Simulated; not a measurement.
input.yaml

```yaml
crystal:
  lattice:
    - [4.0770582338, 0.0, 0.0]
    - [-2.0385291169, 3.5308360031, 0.0]
    - [0.0, 0.0, 2.4992366973]
  atoms:
    - { symbol: Cr, position: [0.0, 0.0, 0.0], spin: 1.5 }
    - { symbol: Cr, position: [0.3333333333, 0.6666666667, 0.5], spin: 1.5 }
    - { symbol: Cr, position: [0.6666666667, 0.3333333333, 0.5], spin: 1.5 }
hamiltonian:
  xc: rpbe
  pseudopotentials:
    kind: paw
    paw:
      Cr: "pseudopotentials/Cr.paw"
basis:
  ecutwfc: 420
  fft_grid_basis: typed
kpoints:
  mp_grid: { grid: [9, 9, 13], shift: [0, 0, 0] }
magnetization:
  spin_polarized: true
scf:
  occupations: { method: fermi_dirac, width: 0.05 }
relax:
  max_steps: 60
  f_tol: 0.01
  cell: {}
```

and its output:

```
Engine: dft, aarch64-unknown-linux-gnu
Pseudopotentials: kind: paw
Pseudopotential: Cr, paw, valence charge 14, recommended cutoff 420 eV (normal) 
Functional definition: RPBE
  parameter kappa = 0.804
  parameter beta = 0.06672455060314922
  exchange = rpbe_x(kappa = kappa, mu = beta*pi^2/3)
  correlation = pbe_c(beta = beta)
Crystal: 3 atoms, lattice volume = 35.978 Å³
Basis set: ecut = 420 eV, 681 PW (Γ), exchange–correlation on 60×60×36 points (8 copies of the dense FFT grid, shifted against one another)
Bands: 28, of which v1, the nominal top of the filled ones, is band 21 counted from 1 (20 counted from 0)
Symmetry: 24 space group operations
Space group: P6/mmm (ITA 191), of the structure as read, at distance tolerance 3.3e-5 Å
Magnetic group: BNS 191.233 (UNI 1463), of the structure as read, at distance tolerance 3.3e-5 Å
k-points: 84 of 1053
Non-local potential: Cr, projectors of the file, l = 0: 3, l = 1: 2, l = 2: 3, l = 3: 1
PAW form: soft (Blöchl's): semilocal exchange-correlation on the pseudo side does not see the compensation charge
PAW frozen core: Cr, regenerated for the run's functional, and the local potential with it (the file was generated under x = pbe(κ = 0.804, μ = 0.2195149727645171), c = pbe(β = 0.06672455060314922))
PAW one-centre angular grid: Cr, 590 points (default); XC on 64 Gauss nodes
Initial density: superposition of atomic densities (chi_scale 0.1, normalization cell)
Starting moments: Σ|m| = 4.5 μB on 3 of 3 sites
Initial wavefunctions: pseudopotential atomic-orbital guess
Functional: x = rpbe, c = pbe(β = 0.06672455060314922)
SCF iter   1: F=—  HF=-10150.812020 eV  |F-HF|=—  |Δ(HF+E_count)|=         —  Δρ=1.38e-1 (↑1.38e-1 ↓8.15e-2)  dr2=1.42e1  dr2_m=3.97e-1  M=3.228 μB ∫|m|=3.228 μB  β_m=0.30  ethr=3.10e-3  ⟨swp⟩=3.3  Hψ=14860  notcnv=0
Mixer restart at iter 1: flushing history
SCF iter   2: F=—  HF=-10146.609059 eV  |F-HF|=—  |Δ(HF+E_count)|=    4.20e0  Δρ=7.42e-2 (↑7.42e-2 ↓4.49e-2)  dr2=4.32e0  dr2_m=1.44e-1  M=3.217 μB ∫|m|=3.217 μB  β_m=0.45  ethr=3.10e-3  ⟨swp⟩=2.1  Hψ=10073  notcnv=0  defer=127
SCF iter   3: F=—  HF=-10145.140839 eV  |F-HF|=—  |Δ(HF+E_count)|=    1.47e0  Δρ=1.66e-2 (↑1.39e-2 ↓1.66e-2)  dr2=7.46e-2  dr2_m=2.82e-2  M=3.010 μB ∫|m|=3.011 μB  β_m=0.66  ethr=3.10e-3  ⟨swp⟩=2.4  Hψ=9295  notcnv=0  defer=127
SCF iter   4: F=—  HF=-10145.345450 eV  |F-HF|=—  |Δ(HF+E_count)|=         —  Δρ=2.83e-2 (↑2.83e-2 ↓2.39e-2)  dr2=2.76e-2  dr2_m=2.19e-1  M=2.067 μB ∫|m|=2.071 μB  β_m=0.66  ethr=1.78e-4  ⟨swp⟩=2.7  Hψ=10470  notcnv=0  defer=80
Mixer restart at iter 4: flushing history
...
SCF iter  12: F=—  HF=-10145.677657 eV  |F-HF|=—  |Δ(HF+E_count)|=  1.82e-12  Δρ=7.03e-8 (↑6.80e-8 ↓7.03e-8)  dr2=7.57e-12  dr2_m=1.48e-14  M=-0.000 μB ∫|m|=0.000 μB  β_m=0.66  ethr=1.00e-12  ⟨swp⟩=2.0  Hψ=6255  notcnv=0  recentre
SCF iter  13: F=—  HF=-10145.677657 eV  |F-HF|=—  |Δ(HF+E_count)|=  5.46e-12  Δρ=2.30e-8 (↑1.18e-8 ↓2.30e-8)  dr2=6.55e-13  dr2_m=1.32e-14  M=0.000 μB ∫|m|=0.000 μB  β_m=0.83  ethr=1.00e-12  ⟨swp⟩=1.4  Hψ=4963  notcnv=0
SCF iter  14: F=-10145.677657 eV  HF=-10145.677657 eV  |F-HF|=1.82e-11  |Δ(HF+E_count)|=  3.64e-12  Δρ=9.14e-8 (↑8.99e-8 ↓9.14e-8)  dr2=1.85e-11  dr2_m=1.46e-15  M=0.000 μB ∫|m|=0.000 μB  ethr=1.00e-12  ⟨swp⟩=2.9  Hψ=14488  notcnv=0
the starting moments were not kept: the SCF closed with an absolute magnetisation of 1.1e-5 μB, where they sum to 4.5 μB in size (3 sites). That is at most 0.1 of that sum.
SCF 9 converged in 14 iterations: F = -10145.677657 eV  dr2 = 1.85e-11
relax step   9: F+E_penalty+E_count = -10145.67765651 eV  Δ(F+E_penalty+E_count) = -1.510e-5 eV  max|allowed force component| = 4.441e-16 eV/Å  Δτ_max = 0.0000 Å  P = +0.005 GPa  Ω = 36.275 Å³  stress off target by 7.69e-3 GPa  SCF on the basis re-selected at this cell (its energy is not comparable with the rows above)  (14 SCF iters)
basis re-selected at this cell: Δ(F+E_penalty+E_count) = -1.510e-5 eV, ΔP = -0.001 GPa vs the last step (what re-selecting the basis moved, of the pressure what is left beyond the Pulay correction that the steps carried, after the strain that the cell walked since its last selection, with what the two solves' SCF thresholds leave and, on support functions, any second-order correction that the steps lacked; it is no measure of the basis error at this ecutwfc). This SCF's stress stands 7.69e-3 GPa from its target on what of the cell is left free (relax.cell.stress_tol is 5.00e-2 GPa) and its largest allowed force component is 4.44e-16 eV/Å (relax.f_tol is 1.00e-2 eV/Å): within both
SCF converged after 14 iterations
Magnetization: 0.0000 μB (21.0000 up, 21.0000 down)
Absolute magnetization: 0.0000 μB (∫|ρ↑−ρ↓|, with the PAW one-centre terms)
Spin contamination: 0.0000 ħ² per cell (⟨S²⟩ above its minimum at these occupations)
Per-site moments (μB) at R_I (Å): [(-1.4512960907489546e-6, 0.9509774014444167), (4.2830781820810276e-6, 0.9509774014444167), (4.283078182081027e-6, 0.9509774014444167)]
Free energy (F): -10145.677657 eV
Harris-Foulkes:  -10145.677657 eV  (|F-HF|=1.82e-11)
Internal energy: -10145.635400 eV  (E = F + TS)
E sigma→0 (E₀):  -10145.656528 eV
Entropy (-TS):   -0.042257 eV (-14.086 meV/atom)
Fermi energy:    18.492766 eV
--- Per-component energies (eV) ---
  E_band       = -467.062189
  E_kinetic    = 1029.618360
  E_local      = -3682.493486  (includes V_loc(G=0)·N_el)
  E_nonlocal   = 234.532346
  E_hartree    = 1602.534111
  E_xc         = -419.855613
  E_vxc        = -534.825139  (∫ρ·V_xc dr)
  E_paw        = -3599.276094  (= ΣΔE_a)
  E_vpaw       = -718.963685  (= ΣTr[D̂ρ^β])
  E_aug_tail   = 0.001230  (compensation charges beyond the density's cutoff)
  E_ewald      = -5310.543924
  E_core_change = -0.152329  (= ΣΔE_core)
  E_smearing   = -0.042257  (= −TS)
  E_closure    = 0.000000  (closes the sum)
  Σ components = -10145.677657   (vs F -10145.677657, Δ=0.00e0)
--- Forces (eV/Å), atoms counted from 1 ---
  atom   1  Cr     0.00000000     0.00000000     0.00000000
  atom   2  Cr    -0.00000000     0.00000000     0.00000000
  atom   3  Cr    -0.00000000    -0.00000000     0.00000000
  max |Σ_I F_I| component: 1.85e-16 eV/Å
--- Stress (GPa, compression-positive) ---
        0.007686       0.000000       0.000000
       -0.000000       0.007686       0.000000
        0.000000       0.000000       0.001102
  P = ⅓ Tr σ = 0.0055 GPa (0.055 kbar)
--- Relaxed structure (7 steps of the walk, 7 accepted, 2 SCFs on fresh bases) ---
  F+E_penalty+E_count = -10145.67765651 eV   max|allowed force component| = 4.441e-16 eV/Å   (the final SCF, on the basis selected at the relaxed cell)
  cell:  # Å, volume = 36.2746 Å³
    - [4.2624829902444725, -1.7442612912041667e-33, 0.0]
    - [-2.1312414951222363, 3.691418552750771, 0.0]
    - [0.0, 0.0, 2.3053997610773735]
  atoms:
    - { symbol: Cr, position: [-1.334409366526899e-34, -3.3807158674420915e-35, 0.0] }
    - { symbol: Cr, position: [0.33333333333333337, 0.6666666666666667, 0.5] }
    - { symbol: Cr, position: [0.6666666666666666, 0.33333333333333337, 0.5] }
```

The RPBE relaxation behind this (3 atoms in its input) took 72 s (wall time) on 2 threads of Arm Neoverse V1. The host was shared, so the time is rough. The program was a development build.
